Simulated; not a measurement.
Input

```yaml
crystal:
  lattice:
    - [5.1830213629, 0.0, 0.0]
    - [-2.5915106815, 4.4886281687, 0.0]
    - [0.0, 0.0, 17.1020089771]
  atoms:
    - { symbol: Rb, position: [1.0, 1.0, 0.0] }
    - { symbol: Rb, position: [1.0, 0.0, 0.5] }
    - { symbol: Rb, position: [0.3333333333, 0.6666666667, 0.25] }
    - { symbol: Rb, position: [0.6666666667, 0.3333333333, 0.75] }
hamiltonian:
  xc: blyp
  pseudopotentials:
    kind: paw
    paw:
      Rb: "pseudopotentials/Rb.paw"
basis:
  ecutwfc: 420
  fft_grid_basis: typed
kpoints:
  mp_grid: { grid: [8, 8, 3], shift: [0, 0, 0] }
magnetization:
  spin_polarized: false
scf:
  occupations: { method: fermi_dirac, width: 0.1 }
  lower_state_search: "off"
output:
  stress: true
  write_density: true
  write_potential: true
  elf: true
  volumetric_format: npy
```

and its output:

```
Engine: dft, aarch64-unknown-linux-gnu
Pseudopotentials: kind: paw
Pseudopotential: Rb, paw, valence charge 9, recommended cutoff 420 eV (normal) 
Functional definition: BLYP
  parameter beta = 0.0042
  parameter a = 0.04918
  parameter b = 0.132
  parameter c = 0.2533
  parameter d = 0.349
  exchange = b88_x(beta = beta)
  correlation = lyp_c(a = a, b = b, c = c, d = d)
Crystal: 4 atoms, lattice volume = 397.872 Å³
Basis set: ecut = 420 eV, 7779 PW (Γ), exchange–correlation on 72×72×240 points (8 copies of the dense FFT grid, shifted against one another)
Bands: 22, of which v1, the nominal top of the filled ones, is band 18 counted from 1 (17 counted from 0)
Symmetry: 24 space group operations
Space group: P63/mmc (ITA 194), of the structure as read, at distance tolerance 7.4e-5 Å
k-points: 20 of 192
Non-local potential: Rb, projectors of the file, l = 0: 3, l = 1: 2, l = 2: 2
PAW form: soft (Blöchl's): semilocal exchange-correlation on the pseudo side does not see the compensation charge
PAW frozen core: Rb, regenerated for the run's functional, and the local potential with it (the file was generated under x = pbe(κ = 0.804, μ = 0.2195149727645171), c = pbe(β = 0.06672455060314922))
PAW one-centre angular grid: Rb, 110 points (default); XC on 64 Gauss nodes
Initial density: superposition of atomic densities (neutral atoms: chi_scale 0, normalization atom), corrected by the library's trained network
Initial wavefunctions: pseudopotential atomic-orbital guess
Functional: x = b88, c = lyp
SCF iter   1: F=—  HF=-13118.629219 eV  |F-HF|=—  |Δ(HF+E_count)|=         —  Δρ=2.02e-3  dr2=8.94e-3  ethr=1.77e-3  ⟨swp⟩=8.0  Hψ=2153  notcnv=0
SCF iter   2: F=—  HF=-13118.633038 eV  |F-HF|=—  |Δ(HF+E_count)|=   3.82e-3  Δρ=1.10e-3  dr2=4.05e-3  ethr=2.48e-5  ⟨swp⟩=1.9  Hψ=795  notcnv=0
SCF iter   3: F=—  HF=-13118.639566 eV  |F-HF|=—  |Δ(HF+E_count)|=   6.53e-3  Δρ=2.40e-4  dr2=7.18e-4  ethr=1.12e-5  ⟨swp⟩=2.4  Hψ=622  notcnv=0
SCF iter   4: F=—  HF=-13118.641439 eV  |F-HF|=—  |Δ(HF+E_count)|=   1.87e-3  Δρ=1.23e-4  dr2=1.35e-4  ethr=1.99e-6  ⟨swp⟩=3.6  Hψ=827  notcnv=0
SCF iter   5: F=—  HF=-13118.641776 eV  |F-HF|=—  |Δ(HF+E_count)|=   3.37e-4  Δρ=3.75e-5  dr2=1.36e-5  ethr=3.74e-7  ⟨swp⟩=3.4  Hψ=825  notcnv=0
SCF iter   6: F=—  HF=-13118.641951 eV  |F-HF|=—  |Δ(HF+E_count)|=   1.75e-4  Δρ=1.73e-5  dr2=3.72e-6  ethr=3.77e-8  ⟨swp⟩=3.6  Hψ=838  notcnv=0
SCF iter   7: F=—  HF=-13118.641966 eV  |F-HF|=—  |Δ(HF+E_count)|=   1.49e-5  Δρ=6.80e-6  dr2=2.20e-7  ethr=1.03e-8  ⟨swp⟩=3.0  Hψ=822  notcnv=0
SCF iter   8: F=-13118.641967 eV  HF=-13118.641967 eV  |F-HF|=3.94e-7  |Δ(HF+E_count)|=   1.18e-6  Δρ=2.52e-6  dr2=5.67e-8  ethr=2.78e-10  ⟨swp⟩=12.9  Hψ=3714  notcnv=0
SCF 1 converged in 8 iterations: F = -13118.641967 eV  dr2 = 5.67e-8
SCF converged after 8 iterations
Free energy (F): -13118.641967 eV
Harris-Foulkes:  -13118.641967 eV  (|F-HF|=3.94e-7)
Internal energy: -13118.513179 eV  (E = F + TS)
E sigma→0 (E₀):  -13118.577573 eV
Entropy (-TS):   -0.128788 eV (-32.197 meV/atom)
Fermi energy:    1.990942 eV
--- Per-component energies (eV) ---
  E_band       = -480.177499
  E_kinetic    = 761.538567
  E_local      = -2912.325701  (includes V_loc(G=0)·N_el)
  E_nonlocal   = 698.845448
  E_hartree    = 825.583413
  E_xc         = -509.031579
  E_vxc        = -529.560642  (∫ρ·V_xc dr)
  E_paw        = -10529.321309  (= ΣΔE_a)
  E_vpaw       = -149.841987  (= ΣTr[D̂ρ^β])
  E_aug_tail   = -0.000004  (compensation charges beyond the density's cutoff)
  E_ewald      = -1454.111954
  E_core_change = 0.309939  (= ΣΔE_core)
  E_smearing   = -0.128788  (= −TS)
  E_closure    = -0.000000  (closes the sum)
  Σ components = -13118.641967   (vs F -13118.641967, Δ=0.00e0)
--- Stress (GPa, compression-positive) ---
       -0.055157       0.000000       0.000000
        0.000000      -0.055157       0.000000
        0.000000       0.000000      -0.115993
  P = ⅓ Tr σ = -0.0754 GPa (-0.754 kbar)
--- Band table (eV; the first three rows and the last of 20) ---
  k-point 0: bands = ["-27.1286", "-27.1278", "-27.1269", "-27.1261", "-11.2246", "-11.1923", "-11.1906", "-11.1661", "-11.1661", "-11.1616", "-11.1616", "-11.1613", "-11.1613", "-11.1577", "-11.1569", "-11.1569", "0.1433", "0.7592", "0.7605", "2.0361", "2.7267", "4.1855"]
  k-point 1: bands = ["-27.1284", "-27.1281", "-27.1267", "-27.1263", "-11.2202", "-11.2081", "-11.1747", "-11.1655", "-11.1655", "-11.1638", "-11.1638", "-11.1623", "-11.1592", "-11.1592", "-11.1575", "-11.1575", "0.2145", "0.4241", "1.1992", "1.6967", "3.0833", "3.6381"]
  k-point 2: bands = ["-27.1282", "-27.1275", "-27.1267", "-27.1260", "-11.2213", "-11.1933", "-11.1918", "-11.1738", "-11.1686", "-11.1678", "-11.1673", "-11.1648", "-11.1636", "-11.1633", "-11.1590", "-11.1583", "0.2883", "0.8971", "0.8983", "2.1963", "2.7744", "4.1902"]
  k-point 19: bands = ["-27.1259", "-27.1259", "-27.1251", "-27.1251", "-11.2143", "-11.2134", "-11.2088", "-11.2082", "-11.1975", "-11.1967", "-11.1927", "-11.1880", "-11.1807", "-11.1769", "-11.1736", "-11.1719", "2.4892", "2.5714", "2.7304", "2.7817", "3.2295", "3.2651"]
```

Run time: the BLYP equation of state behind this (4 atoms in its input) needed 11 s on 2 threads (processor not recorded). The program was a development build.
